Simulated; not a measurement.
# Single run: MnN

input.yaml:

```yaml
crystal:
  lattice:
    - [2.10979021, 2.10979021, 0.0]
    - [-2.10979021, 2.10979021, 0.0]
    - [0.0, 0.0, 4.21958041]
  atoms:
    - { symbol: Mn, position: [0.0, 0.0, 0.0], spin: 3.4 }
    - { symbol: Mn, position: [0.5, 0.5, 0.5], spin: -3.4 }
    - { symbol: "N", position: [0.0, 0.0, 0.5] }
    - { symbol: "N", position: [0.5, 0.5, 0.0] }
kpoints:
  mp_grid: { grid: [6, 6, 4], shift: [0, 0, 0] }
magnetization:
  spin_polarized: true
scf:
  occupations: { method: gaussian, width: 0.0633 }
  algorithm: density_mixing
hamiltonian:
  pseudopotentials: { kind: paw }
  xc: lda
  hubbard:
    projectors: all-electron-ortho-atomic
    sites: [{ species: Mn, l: d, u_eff: 2.66 }]
basis:
  ecutwfc: 420
output:
  forces: true
  stress: true
  eigenvalues: true
```

Run with:

```bash
dft run input.yaml --threads 1 --pin off --max-ram 2560MiB --backend cpu --events-out ev --progress --plain --runs-dir out
```

Origin of the cell: a known structure type with other elements, at an estimated volume, so it need not be a known compound.

Output (shortened):

```
Mn: projections on atomic orbitals take those of the free atom [Ne] 3s2 3p6 3d5 4s2, of charge +0.00 (hamiltonian.pseudopotentials.projection_atoms); the dataset's partial waves leave at most […]
N: projections on atomic orbitals take those of the free atom [He] 2s2 2p3, of charge +0.00 (hamiltonian.pseudopotentials.projection_atoms); the dataset's partial waves leave at most 9.3e-9 o […]
Pseudopotentials: kind: paw
Pseudopotential: Mn, paw, valence charge 15, recommended cutoff 420 eV (normal), Mn.paw
Pseudopotential: N, paw, valence charge 5, recommended cutoff 420 eV (normal), N.paw
Functional definition: SPW92
  exchange = slater_x
  correlation = pw_c
Crystal: 4 atoms, lattice volume = 37.565 Å³
Basis set: ecut = 420 eV, 699 PW (Γ)
Bands: 29, of which v1, the nominal top of the filled ones, is band 20 counted from 1 (19 counted from 0)
Symmetry: 16 space group operations
Space group: P4/mmm (ITA 123), of the structure as read, at distance tolerance 3.3e-5 Å
Magnetic group: BNS 123.350 (UNI 1010), of the structure as read, at distance tolerance 3.3e-5 Å
[… 10 lines left out …]
Starting magnetic order: antiferromagnet; a translation exchanges its spin sublattices: spin-degenerate at every k-point
Functional: x = slater, c = lda
SCF iter   1: F=—  HF=-8427.625271 eV  Δρ=7.07e-2  dr2=1.21e0  dr2_m=1.35e0  M=0.000 μB ∫|m|=7.660 μB
SCF iter   2: F=—  HF=-8427.583203 eV  Δρ=1.79e-2  dr2=2.65e-1  dr2_m=2.54e-2  M=0.000 μB ∫|m|=7.816 μB
SCF iter   3: F=—  HF=-8427.711850 eV  Δρ=1.10e-2  dr2=1.22e-1  dr2_m=2.20e-3  M=0.000 μB ∫|m|=7.854 μB  defer=65
SCF iter   4: F=—  HF=-8427.795398 eV  Δρ=3.78e-3  dr2=9.10e-3  dr2_m=8.68e-5  M=0.000 μB ∫|m|=7.857 μB  defer=75
SCF iter   5: F=—  HF=-8427.850977 eV  Δρ=2.14e-3  dr2=2.24e-3  dr2_m=7.07e-4  M=0.000 μB ∫|m|=7.882 μB  defer=75
SCF iter   6: F=—  HF=-8427.878062 eV  Δρ=1.32e-3  dr2=4.18e-4  dr2_m=3.53e-4  M=0.000 μB ∫|m|=7.900 μB  defer=77
SCF iter   7: F=—  HF=-8427.892950 eV  Δρ=6.52e-4  dr2=1.46e-4  dr2_m=1.04e-4  M=0.000 μB ∫|m|=7.909 μB  defer=75
SCF iter   8: F=—  HF=-8427.901480 eV  Δρ=7.57e-4  dr2=4.31e-5  dr2_m=1.78e-4  M=0.000 μB ∫|m|=7.922 μB  defer=76
SCF iter   9: F=—  HF=-8427.906040 eV  Δρ=6.57e-4  dr2=9.71e-5  dr2_m=1.08e-4  M=0.000 μB ∫|m|=7.933 μB  defer=76
SCF iter  10: F=—  HF=-8427.908756 eV  Δρ=7.93e-4  dr2=3.38e-4  dr2_m=9.45e-5  M=0.000 μB ∫|m|=7.942 μB  defer=76
SCF iter  11: F=—  HF=-8427.910440 eV  Δρ=8.18e-4  dr2=1.84e-4  dr2_m=1.50e-4  M=0.000 μB ∫|m|=7.948 μB  defer=76
SCF iter  12: F=—  HF=-8427.912487 eV  Δρ=5.58e-4  dr2=1.80e-4  dr2_m=6.20e-5  M=0.000 μB ∫|m|=7.969 μB  defer=76
SCF iter  13: F=—  HF=-8427.912491 eV  Δρ=3.25e-4  dr2=4.35e-5  dr2_m=2.17e-5  M=0.000 μB ∫|m|=7.970 μB  defer=76
SCF iter  14: F=—  HF=-8427.912492 eV  Δρ=1.41e-4  dr2=6.59e-6  dr2_m=4.59e-6  M=0.000 μB ∫|m|=7.972 μB  defer=76
SCF iter  15: F=—  HF=-8427.912493 eV  Δρ=3.71e-5  dr2=5.27e-7  dr2_m=2.97e-7  M=0.000 μB ∫|m|=7.972 μB  defer=76
SCF iter  16: F=-8427.912493 eV  HF=-8427.912493 eV  Δρ=3.53e-6  dr2=1.18e-8  dr2_m=1.24e-9  M=0.000 μB ∫|m|=7.973 μB
SCF 1 converged in 16 iterations: F = -8427.912493 eV  dr2 = 1.18e-8
SCF converged after 16 iterations
Magnetization: 0.0000 μB (20.0000 up, 20.0000 down)
Absolute magnetization: 7.9805 μB (∫|ρ↑−ρ↓|, with the PAW one-centre terms)
Spin contamination: 3.9834 ħ² per cell (⟨S²⟩ above its minimum at these occupations)
Per-site moments (μB) at R_I (Å): [(3.430916, 0.870288), (-3.430916, 0.870288), (-0.017595, 0.870288), (0.017595, 0.870288)]
Free energy (F): -8427.912493 eV
Harris-Foulkes:  -8427.912493 eV  (|F-HF|=7.85e-9)
Internal energy: -8427.910688 eV  (E = F + TS)
E sigma→0 (E₀):  -8427.911591 eV
Entropy (-TS):   -0.001805 eV (-0.451 meV/atom)
Fermi energy:    15.419781 eV
--- Per-component energies (eV) ---
  E_band       = -417.088616
  E_kinetic    = 859.486448
  E_local      = -3917.302690  (includes V_loc(G=0)·N_el)
  E_nonlocal   = 594.268665
  E_hartree    = 1566.700684
  E_xc         = -342.400471
  E_vxc        = -439.573434  (∫ρ·V_xc dr)
  E_hubbard    = 2.584554  (on-site DFT+U / exact-exchange correction)
  E_vhub       = -8.989827  (the Hubbard potential's part of the band-sum identity)
  E_paw        = -2722.806964  (= ΣΔE_a)
  E_vpaw       = -638.373653  (= ΣTr[D̂ρ^β])
  E_aug_tail   = 0.000158  (compensation charges beyond the density's cutoff)
  E_ewald      = -4469.369067
  E_core_change = 0.927994  (= ΣΔE_core)
  E_smearing   = -0.001805  (= −TS)
  Σ components = -8427.912493   (vs F -8427.912493, Δ=0.00e0)
--- Forces (eV/Å), atoms counted from 1 ---
  atom   1  Mn    -0.000000    -0.000000     0.000000
  atom   2  Mn     0.000000    -0.000000     0.000000
  atom   3  N     -0.000000    -0.000000     0.000000
  atom   4  N      0.000000    -0.000000     0.000000
  max |Σ_I F_I| component: 0.0 eV/Å
--- Stress (GPa, compression-positive) ---
       -6.245088       0.000000       0.000000
        0.000000      -6.245088       0.000000
        0.000000       0.000000     -15.536225
  P = ⅓ Tr σ = -9.3421 GPa (-93.421 kbar)
Occupation matrices written to <dir>
```

Caveats: one start, so the magnetic state may not be the lowest; the k mesh is coarse if the cell is a metal.

Time: 3.1 s on 1 thread of Intel(R) Xeon(R) 6975P-C (Granite Rapids), on a shared host, peak memory 0.39 GiB, from the program's own first density.
